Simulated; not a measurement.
# Ionic part of the dielectric constant of TlI at 0.9 GPa, mode by mode

Level of theory: DFT PBEsol, scalar-relativistic, plane waves, PAW. Cutoff 420 eV, 8×8×8 k-points (Γ-centred), fixed occupations. No spin polarisation. Phonons by linear response, acoustic sum rule imposed.

It takes space group Pm-3m (No. 221, cubic). The conventional cell has a = 4.089 Å, b = 4.089 Å, c = 4.089 Å, α = 90.00°, β = 90.00°, γ = 90.00°. Tl (site symmetry m-3m) is surrounded by 8 I at 3.54 Å. Around I (site symmetry m-3m) lie 8 Tl at 3.54 Å.

The cell is the ideal cubic caesium chloride prototype; whether it is the stable structure of this composition wasn't checked. Spin–orbit coupling is left out, which matters for heavy elements. The run warned that the force constants aren't converged on this k mesh, so the frequencies and all that is formed from them are rough.

The primitive cell has V = 68.38 Å³ and ε∞,xx = 8.023. Each polar mode adds Δε = (4.92064×10⁷/V)·S/ν² along x, with S its oscillator strength in e²/amu, ν in cm⁻¹ and V in Å³.

Task: From these modes, find each Δε and ε0,xx.
| ν (cm⁻¹) | S_xx (e²/amu) |
| --- | --- |
| 40.4 | 0.06875 |

Result:
```tsv
ν (cm⁻¹)	Δε
40.4	30.35
```

The sum is 30.355, so ε0,xx = 38.38; the run's tensor has 38.37.

Task: Where do the longitudinal modes lie for a wave vector along x?

Result: At 88 cm⁻¹. The Lyddane–Sachs–Teller product Π(ν_LO/ν_TO)² = 4.78 matches ε0/ε∞ = 4.78.

Cost: 1 run of about 2 core-minutes, on Arm Neoverse N1 (shared hosts).